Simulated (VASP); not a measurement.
Results of a VASP single-point calculation on CaF2 (strained fluorite)

POSCAR

```
Ca F
 1.0000000000000000
     0.1116851193000000    2.7496903036000000    2.7496903036000000
     2.7496903036000000    0.1116851193000000    2.7496903036000000
     2.7496903036000000    2.7496903036000000    0.1116851193000000
 Ca  F
   1   2
Cartesian
 -0.0000000000000000 -0.0000000000000000  0.0000000000000000
  1.3889618673809778  1.3889618673809778  1.3889618673809780
  4.2221038591190219  4.2221038591190219  4.2221038591190219
```

The gap between bands v and c is 7.54 eV and the least direct gap is 7.75 eV. The largest force is 0.02 eV/Å.

Band v is the last that the valence electrons fill when counted band by band, and c is the next. Levels in eV from the top of v:

```
point    v−1      v     c   c+1
    Γ  -0.28  -0.21  7.54  9.33
    X  -0.32   0.00  8.24  9.74
    K  -0.41  -0.10  8.48  9.88
    L  -0.88  -0.88  9.54  9.54
    W  -0.30  -0.09  8.59  9.92
```

Problem. Which of these levels of theory gave these results?
A. HSE06
B. PBE
C. PBE0
D. LDA
E. r²SCAN
F. PBE with spin–orbit coupling
G. PBEsol

Solution. B.

The INCAR was:

```
ISMEAR = -1
LASPH = .TRUE.
LREAL = .FALSE.
GGA = PE
LCHARG = .FALSE.
PREC = Accurate
EDIFF = 1E-7
NSW = 0
SIGMA = 0.02
ISIF = 2
NBANDS = 19
LWAVE = .FALSE.
IBRION = -1
NELM = 120
ENCUT = 520
```

Run time: the PBE single point behind this (3 atoms in its input) took 25 s on one MPI rank of Intel Xeon 6975P-C. Launch command: `mpirun -np 1 vasp_std`. The host was shared with other jobs, which can slow a run.
